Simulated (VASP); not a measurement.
# Settings for BN: density of states

BN, P6_3/mmc (no. 194), 4 atoms in the cell. RPBE; PAW potentials N, B (PBE set). VASP 6.6.1.

Wanted: density of states by 0.5 eV bins within 4 %.

What the run is for: density of states.

POSCAR:
```
BN
1.0
    2.4982400000      0.0000000000      0.0000000000
   -1.2491200000      2.1635393048      0.0000000000
    0.0000000000      0.0000000000      6.6357000000
N B
2 2
Direct
    0.6666666667      0.3333333333      0.2500000000
    0.3333333333      0.6666666667      0.7500000000
    0.6666666667      0.3333333333      0.7500000000
    0.3333333333      0.6666666667      0.2500000000
```

The series start from Plane-wave cutoff (eV): 460; k-point mesh: 17 × 17 × 6; Energy points (NEDOS): 2001; Occupations for the DOS: ISMEAR=-5; Electronic threshold (eV): 1e-6; Precision mode (PREC): Accurate. Each series keeps the choices made before it, and each single choice may use up half of a tolerance. Times cover all steps of a run.

## Plane-wave cutoff (eV)

| Plane-wave cutoff (eV) | Density of states by 0.5 eV bins, largest deviation against the largest value | Time (s) |
|---|---|---|
| 320 | 3 % | 11 |
| 400 | 0.78 % | 12 |
| 460 | 0.083 % | 18 |
| 520 | 0.05 % | 22 |
| 640 (reference) | 0 % | 26 |

## k-point mesh

| k-point mesh | Density of states by 0.5 eV bins, largest deviation against the largest value | Time (s) |
|---|---|---|
| 7 × 7 × 3 | 30 % | 6.4 |
| 9 × 9 × 3 | 19 % | 6.6 |
| 11 × 11 × 4 | 15 % | 8.0 |
| 14 × 14 × 5 | 8.9 % | 8.3 |
| 17 × 17 × 6 | 5.1 % | 12 |
| 20 × 20 × 7 | 5 % | 13 |
| 25 × 25 × 8 | 1.5 % | 19 |
| 30 × 30 × 10 (reference) | 0 % | 29 |

## Energy points (NEDOS)

| Energy points (NEDOS) | Density of states by 0.5 eV bins, largest deviation against the largest value | Time (s) |
|---|---|---|
| 301 | 2.2 % | 19 |
| 501 | 2.3 % | 19 |
| 1001 | 0.55 % | 18 |
| 2001 | 0.35 % | 19 |
| 4001 (reference) | 0 % | 19 |

## Occupations for the DOS

| Occupations for the DOS | Density of states by 0.5 eV bins, largest deviation against the largest value | Time (s) |
|---|---|---|
| ISMEAR=-5 | 0 % | 18 |
| ISMEAR=-4 | 0 % | 19 |
| ISMEAR=0 SIGMA=0.05 | 6.7 % | 18 |
| ISMEAR=0 SIGMA=0.1 | 4.9 % | 18 |
| ISMEAR=-15 SIGMA=0.025 | 0 % | 19 |

## Electronic threshold (eV)

| Electronic threshold (eV) | Density of states by 0.5 eV bins, largest deviation against the largest value | Time (s) |
|---|---|---|
| 0.001 | 0.52 % | 16 |
| 0.0001 | 0.017 % | 18 |
| 1e-5 | 0.017 % | 18 |
| 1e-6 (reference) | 0 % | 18 |

## Precision mode (PREC)

| Precision mode (PREC) | Density of states by 0.5 eV bins, largest deviation against the largest value | Time (s) |
|---|---|---|
| Normal | 0.05 % | 11 |
| Accurate (reference) | 0 % | 16 |

## Question

The rows run from the loosest to the tightest (no order: occupations for the DOS). For each series: choose the loosest value from which every tighter one stays within half of the tolerance; where there is no order, keep the first row unless others stay within half of the tolerance and take at least 30 % less time, and then take the fastest.

## Answer

- Plane-wave cutoff (eV): 400
- k-point mesh: 25 × 25 × 8
- Energy points (NEDOS): 1001
- Occupations for the DOS: ISMEAR=-5
- Electronic threshold (eV): 0.001
- Precision mode (PREC): Normal

## All choices together

| Input | Density of states by 0.5 eV bins, largest deviation against the largest value |
|---|---|
| the program's defaults in the DOS step but for cutoff and precision (naive) | 112 % |
| chosen settings | 1.9 % |
| reference settings throughout | 0 % |

The tolerance is met.

## The input

INCAR.step1:
```
SYSTEM = BN
GGA = RP
ISMEAR = 0
SIGMA = 0.03
LWAVE = .False.
LCHARG = .True.
NBANDS = 28
PREC = Normal
LASPH = .True.
LREAL = .False.
ALGO = Normal
EDIFF = 0.001
NELM = 120
GGA_COMPAT = .False.
ENCUT = 400
EFERMI = MIDGAP
KPAR = 2
```

INCAR.step2, as INCAR.step1 but for:
```
- ISMEAR = 0
- SIGMA = 0.03
- LCHARG = .True.
+ ISMEAR = -5
+ LCHARG = .False.
+ NEDOS = 1001
+ LORBIT = 11
+ EMIN = -12.3692
+ EMAX = 12.6308
+ ICHARG = 11
```

KPOINTS.step1:
```
k-points
0
Gamma
  10 10 4
```

KPOINTS.step2:
```
Automatic mesh
0
Gamma
  25 25 8
  0 0 0
```

Commands (each step's output is kept before the next begins):
```
cat potpaw_PBE.64/N/POTCAR potpaw_PBE.64/B/POTCAR > POTCAR
cp INCAR.step1 INCAR
cp KPOINTS.step1 KPOINTS
mpirun -np 2 vasp_std > vasp.out
cp INCAR.step2 INCAR
cp KPOINTS.step2 KPOINTS
mpirun -np 2 vasp_std > vasp.out
```

The chosen input took VASP 6.6.1 11 s on 2 cores (Intel Xeon 6975P-C (Granite Rapids)), a shared host.

## An input that fails: broad smearing (SIGMA = 0.5)

It runs to its end, but against the unchanged starting input it is off by 16 % in the density of states by 0.5 eV bins.

Changes against the starting input:
```
(step 2)
- ISMEAR = -5
- NELM = 120
- NEDOS = 2001
+ ISMEAR = 0
+ NELM = 98
+ NEDOS = 301
+ SIGMA = 0.5
```
